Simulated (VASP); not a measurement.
# LaP in VASP: one cell, several levels of theory, part 2 of 2

VASP 6.6.1, plane waves, PAW. Earlier steps stand in the parts before.

## Step 3: r2SCAN at this geometry

The input, INCAR:

```
ENCUT = 520.000000
SIGMA = 0.020000
EDIFF = 1.00e-07
ALGO = Normal
METAGGA = R2SCAN
PREC = Accurate
IBRION = -1
ISIF = 2
ISMEAR = -1
NBANDS = 15
NELM = 120
NSW = 0
LASPH = .TRUE.
LCHARG = .FALSE.
LWAVE = .FALSE.
LREAL = .FALSE.
```

The input, KPOINTS:

```
KPOINTS created by Atomic Simulation Environment
0
Gamma
8 8 8
0 0 0
```

The input, KPOINTS_OPT:

```
special points
7
Reciprocal
0.0000000000 0.0000000000 0.0000000000 1
0.5000000000 0.0000000000 0.5000000000 1
0.6250000000 0.2500000000 0.6250000000 1
0.3750000000 0.3750000000 0.7500000000 1
0.5000000000 0.5000000000 0.5000000000 1
0.5000000000 0.2500000000 0.7500000000 1
0.0000000000 0.5000000000 0.5000000000 1
```

The input, POSCAR:

```
La P
 1.0000000000000000
     0.0000000000000000    3.0374441023420737    3.0374441023420737
     3.0374441023420737    0.0000000000000000    3.0374441023420737
     3.0374441023420737    3.0374441023420737    0.0000000000000000
 La  P
   1   1
Cartesian
 -0.0000000000000000 -0.0000000000000000  0.0000000000000000
  3.0374441023420737  3.0374441023420737  3.0374441023420737
```

Command:

```bash
$ mpirun -np 1 vasp_std
```

Printed to the terminal (iteration lines stand in OSZICAR):

```text
POSCAR found type information on POSCAR LaP
 POSCAR found :  2 types and       2 ions
 -----------------------------------------------------------------------------
|                                                                             |
|                                                                             |
|     You enforced a specific xc type in the INCAR file but a different       |
|     I HOPE YOU KNOW WHAT YOU ARE DOING!                                     |
|                                                                             |
 -----------------------------------------------------------------------------

 LDA part: xc-table for (None), standard interpolation
 POSCAR, INCAR and KPOINTS ok, starting setup
 FFT: planning ... GRIDC
 FFT: planning ... GRID_SOFT
 FFT: planning ... GRID
 WAVECAR not read
 entering main loop
 Start KPOINTS_OPT (optional k-point list driver)
k-point batch [1-7\7]
```

OSZICAR:

```text
N       E                     dE             d eps       ncg     rms          rms(c)
DAV:   1     0.103321326716E+03    0.10332E+03   -0.59724E+03   870   0.143E+03
DAV:   2    -0.305118998339E+02   -0.13383E+03   -0.12043E+03  1076   0.207E+02
DAV:   3    -0.458943836528E+02   -0.15382E+02   -0.14666E+02  1297   0.110E+02
DAV:   4    -0.466083933732E+02   -0.71401E+00   -0.71137E+00  1564   0.196E+01
DAV:   5    -0.466320996987E+02   -0.23706E-01   -0.23700E-01  1204   0.305E+00    0.474E+00
DAV:   6    -0.423298161918E+02    0.43023E+01   -0.15409E+00  1327   0.820E+00    0.340E+00
DAV:   7    -0.423824250166E+02   -0.52609E-01   -0.10513E+00  1534   0.603E+00    0.176E+00
DAV:   8    -0.423937954513E+02   -0.11370E-01   -0.51423E-01  1497   0.417E+00    0.954E-01
DAV:   9    -0.423784429501E+02    0.15353E-01   -0.96262E-02  1367   0.180E+00    0.308E-01
DAV:  10    -0.423770711001E+02    0.13719E-02   -0.13560E-02  1585   0.775E-01    0.183E-01
DAV:  11    -0.423774585632E+02   -0.38746E-03   -0.37374E-03  1483   0.493E-01    0.720E-02
DAV:  12    -0.423775570656E+02   -0.98502E-04   -0.39014E-04  1556   0.197E-01    0.353E-02
DAV:  13    -0.423775425172E+02    0.14548E-04   -0.96332E-05  1452   0.603E-02    0.109E-02
DAV:  14    -0.423775424850E+02    0.32158E-07   -0.37802E-06  1584   0.157E-02    0.425E-03
DAV:  15    -0.423775419951E+02    0.48993E-06   -0.82595E-07  1537   0.604E-03    0.117E-03
DAV:  16    -0.423775419911E+02    0.40222E-08   -0.14340E-07  1144   0.432E-03
   1 F= -.42377542E+02 E0= -.42377490E+02  d E =-.104789E-03
       N       E                     dE             ncg
DAV:   1     0.949212425721E+03   -0.25430E+04      218
DAV:   2     0.817611419820E+02   -0.86745E+03      250
DAV:   3    -0.935354024248E+01   -0.91115E+02      286
DAV:   4    -0.133047841827E+02   -0.39512E+01      367
DAV:   5    -0.136727407697E+02   -0.36796E+00      285
DAV:   6    -0.136833542512E+02   -0.10613E-01      360
DAV:   7    -0.136837680848E+02   -0.41383E-03      291
DAV:   8    -0.136837898509E+02   -0.21766E-04      374
DAV:   9    -0.136837913894E+02   -0.15385E-05      263
DAV:  10    -0.136837914412E+02   -0.51752E-07      285
```

From OUTCAR:

```text
k-points           NKPTS =     29   k-points in BZ     NKDIM =     29   number of bands    NBANDS=     15

   NELECT =      16.0000    total number of electrons

   dimension x,y,z NGX =    32 NGY =   32 NGZ =   32
   dimension x,y,z NGXF=    64 NGYF=   64 NGZF=   64

  energy-cutoff  :      520.00
  volume of cell :       56.05
      direct lattice vectors                 reciprocal lattice vectors
     0.000000000  3.037444102  3.037444102    -0.164612083  0.164612083  0.164612083
     3.037444102  0.000000000  3.037444102     0.164612083 -0.164612083  0.164612083
     3.037444102  3.037444102  0.000000000     0.164612083  0.164612083 -0.164612083

 k-points in reciprocal lattice and weights: KPOINTS created by Atomic Simulation Env
   0.00000000  0.00000000  0.00000000       0.002
   0.12500000  0.00000000  0.00000000       0.016
   0.25000000  0.00000000  0.00000000       0.016
   0.37500000  0.00000000  0.00000000       0.016
   0.50000000  0.00000000  0.00000000       0.008
   0.12500000  0.12500000  0.00000000       0.012
   0.25000000  0.12500000  0.00000000       0.047
   0.37500000  0.12500000  0.00000000       0.047
[... 21 more k-points ...]

 E-fermi :   6.3436

 k-point     1 :       0.0000    0.0000    0.0000
  band No.  band energies     occupation
      1     -26.7470      2.00000
      2      -9.8356      2.00000
      3      -9.8356      2.00000
      4      -9.8356      2.00000
      5      -3.3164      2.00000
      6       6.2881      1.88260
      7       6.2881      1.88260
      8       6.2881      1.88260
      9       8.2626      0.00000
     10       8.2626      0.00000
     11       8.2626      0.00000
     12       9.0477      0.00000
     13       9.0477      0.00000
     14       9.2629      0.00000
     15       9.8244      0.00000

 k-point     2 :       0.1250    0.0000    0.0000
  band No.  band energies     occupation
      1     -26.7404      2.00000
      2      -9.9402      2.00000
      3      -9.8421      2.00000
      4      -9.8421      2.00000
      5      -3.1166      2.00000
      6       5.6345      2.00000
      7       5.8566      2.00000
      8       5.8566      2.00000
      9       8.2960      0.00000
     10       8.4783      0.00000
     11       8.4783      0.00000
     12       9.3538      0.00000
     13       9.3538      0.00000
     14       9.4428      0.00000
     15       9.8265      0.00000

 k-point     3 :       0.2500    0.0000    0.0000
  band No.  band energies     occupation
      1     -26.7244      2.00000
      2     -10.1758      2.00000
      3      -9.8578      2.00000
      4      -9.8578      2.00000
      5      -2.6270      2.00000
      6       4.4792      2.00000
      7       5.1600      2.00000
      8       5.1600      2.00000
      9       8.4654      0.00000
     10       8.9543      0.00000
     11       8.9543      0.00000
     12       9.5908      0.00000
     13       9.5908      0.00000
     14       9.6536      0.00000
     15       9.8311      0.00000

 k-point     4 :       0.3750    0.0000    0.0000
  band No.  band energies     occupation
      1     -26.7083      2.00000
      2     -10.3919      2.00000
      3      -9.8734      2.00000
      4      -9.8734      2.00000
      5      -2.1085      2.00000
      6       3.5396      2.00000
      7       4.6638      2.00000
      8       4.6638      2.00000
      9       8.8469      0.00000
     10       9.3064      0.00000
     11       9.3064      0.00000
     12       9.6574      0.00000
     13       9.6574      0.00000
     14       9.7421      0.00000
     15       9.8359      0.00000

 k-point     5 :       0.5000    0.0000    0.0000
  band No.  band energies     occupation
      1     -26.7016      2.00000
      2     -10.4767      2.00000
      3      -9.8798      2.00000
      4      -9.8798      2.00000
      5      -1.8766      2.00000
      6       3.1706      2.00000
      7       4.4899      2.00000
      8       4.4899      2.00000
      9       9.0881      0.00000
     10       9.3936      0.00000
     11       9.3936      0.00000
     12       9.6729      0.00000
     13       9.6729      0.00000
     14       9.7634      0.00000
     15       9.8378      0.00000

 k-point     6 :       0.1250    0.1250    0.0000
  band No.  band energies     occupation
      1     -26.7382      2.00000
      2      -9.9346      2.00000
      3      -9.8624      2.00000
      4      -9.8624      2.00000
      5      -3.0750      2.00000
      6       5.1200      2.00000
      7       6.0920      1.99999
      8       6.0920      1.99999
      9       7.8124      0.00000
     10       8.7836      0.00000
     11       8.7836      0.00000
     12       9.1386      0.00000
     13       9.4405      0.00000
     14       9.4590      0.00000
     15       9.8519      0.00000

 k-point     7 :       0.2500    0.1250    0.0000
  band No.  band energies     occupation
      1     -26.7254      2.00000
      2     -10.1040      2.00000
      3      -9.8878      2.00000
      4      -9.8754      2.00000
      5      -2.7515      2.00000
      6       4.4128      2.00000
      7       5.5334      2.00000
      8       5.6684      2.00000
      9       7.8090      0.00000
     10       9.1000      0.00000
     11       9.1677      0.00000
     12       9.4319      0.00000
     13       9.5729      0.00000
     14       9.6178      0.00000
     15       9.8418      0.00000

 k-point     8 :       0.3750    0.1250    0.0000
  band No.  band energies     occupation
      1     -26.7094      2.00000
      2     -10.3094      2.00000
      3      -9.9034      2.00000
      4      -9.8991      2.00000
      5      -2.3313      2.00000
      6       3.8376      2.00000
      7       4.8532      2.00000
      8       5.0763      2.00000
      9       8.2577      0.00000
     10       9.3105      0.00000
     11       9.3934      0.00000
     12       9.6015      0.00000
     13       9.6389      0.00000
     14       9.7199      0.00000
     15       9.8283      0.00000

 k-point     9 :       0.5000    0.1250    0.0000
  band No.  band energies     occupation
      1     -26.6996      2.00000
      2     -10.4273      2.00000
      3      -9.9283      2.00000
      4      -9.9003      2.00000
      5      -2.0483      2.00000
      6       3.4571      2.00000
      7       4.6184      2.00000
      8       4.6703      2.00000
      9       8.8744      0.00000
     10       9.3453      0.00000
     11       9.4183      0.00000
     12       9.6497      0.00000
     13       9.6583      0.00000
     14       9.7545      0.00000
     15       9.8214      0.00000

 k-point    10 :      -0.3750    0.1250    0.0000
  band No.  band energies     occupation
      1     -26.7018      2.00000
      2     -10.4023      2.00000
      3      -9.9439      2.00000
      4      -9.8803      2.00000
      5      -2.0815      2.00000
      6       3.4825      2.00000
      7       4.5623      2.00000
      8       4.8192      2.00000
      9       8.9459      0.00000
     10       9.2932      0.00000
     11       9.3597      0.00000
     12       9.6249      0.00000
     13       9.6734      0.00000
     14       9.7490      0.00000
     15       9.8181      0.00000

 k-point    11 :      -0.2500    0.1250    0.0000
  band No.  band energies     occupation
      1     -26.7147      2.00000
      2     -10.2501      2.00000
      3      -9.9328      2.00000
      4      -9.8549      2.00000
      5      -2.4171      2.00000
      6       3.9907      2.00000
      7       4.7738      2.00000
      8       5.3041      2.00000
      9       8.5657      0.00000
     10       8.9489      0.00000
     11       9.3670      0.00000
     12       9.5310      0.00000
     13       9.6581      0.00000
     14       9.6990      0.00000
     15       9.8193      0.00000

 k-point    12 :      -0.1250    0.1250    0.0000
  band No.  band energies     occupation
      1     -26.7307      2.00000
      2     -10.0569      2.00000
      3      -9.8915      2.00000
      4      -9.8390      2.00000
      5      -2.8457      2.00000
      6       4.8247      2.00000
      7       5.2623      2.00000
      8       5.8192      2.00000
      9       8.3257      0.00000
     10       8.5612      0.00000
     11       9.0707      0.00000
     12       9.3489      0.00000
     13       9.5798      0.00000
     14       9.5872      0.00000
     15       9.8264      0.00000

[... the tables of k-points 13 to 29 left out ...]

  Total       -0.1045994     -0.1045994     -0.1045994      0.0000000      0.0000000     -0.0000000
  in kB       -2.9900939     -2.9900939     -2.9900939      0.0000000      0.0000000     -0.0000000
  external PRESSURE =      -2.9900939 kB  Pullay stress =       0.0000000 kB

 POSITION                                       TOTAL-FORCE (eV/Angst)
 -----------------------------------------------------------------------------------
      0.00000      0.00000      0.00000        -0.000000     -0.000000     -0.000000
      3.03744      3.03744      3.03744         0.000000      0.000000      0.000000
 -----------------------------------------------------------------------------------
    total drift:                               -0.000000     -0.000000      0.000000

  FREE ENERGIE OF THE ION-ELECTRON SYSTEM (eV)
  ---------------------------------------------------
  free  energy   TOTEN  =       -42.3775419911 eV

  energy  without entropy=      -42.3774372017  energy(sigma->0) =      -42.37748960
```

Hardware: 1 MPI rank of Intel Xeon Platinum 8488C, shared host.

The levels at the points of KPOINTS_OPT are read from vasprun.xml.

Band energies at the special points (eV, zero at the top of v, the last band that the electrons fill by count):

```csv
point,v−1,v,c,c+1
Γ,0.00,0.00,1.97,1.97
X,-0.26,-0.26,0.11,3.26
U,-1.15,-1.06,1.58,3.16
K,-1.15,-1.06,1.58,3.16
L,-1.80,-1.80,2.80,3.11
W,-1.11,-1.11,2.47,2.47
```

Gap with r2SCAN: 0.11 eV, valence top at Γ, conduction bottom at X. Least direct gap: 0.37 eV. Pressure: -0.30 GPa; the forces vanish within 0.01 eV/Å.

## Step 4: What came out

This closing draws on all 2 parts.

| level | gap (eV) | pressure (GPa) | unnamed code: gap (eV) | unnamed code: pressure (GPa) |
| --- | --- | --- | --- | --- |
| PBE | -0.12 | -0.88 | -0.11 | -0.75 |
| r2SCAN | 0.11 | -0.30 | 0.11 | -0.09 |

A negative gap is an overlap of bands.

The gap runs from -0.12 eV (PBE) to 0.11 eV (r2SCAN). Spin-orbit coupling is left out, though the cell holds La (Z = 57); in an element this heavy it can shift bands and gaps by tenths of an eV. The pressure is highest with r2SCAN (-0.3 GPa) and lowest with PBE (-0.9 GPa), which orders the cells that they would relax to. The two programs agree on the gap within 0.02 eV, far less than the spread between functionals. The two codes have different PAW datasets and cutoffs.

Wall time of the runs with 2 atoms in the input: PBE single point, 30 s; r2SCAN single point, 78 s. They ran on one MPI rank of Intel Xeon Platinum 8488C. The times give a sense of scale, and aren't a controlled comparison. The machines were shared with other jobs, which can slow a run.
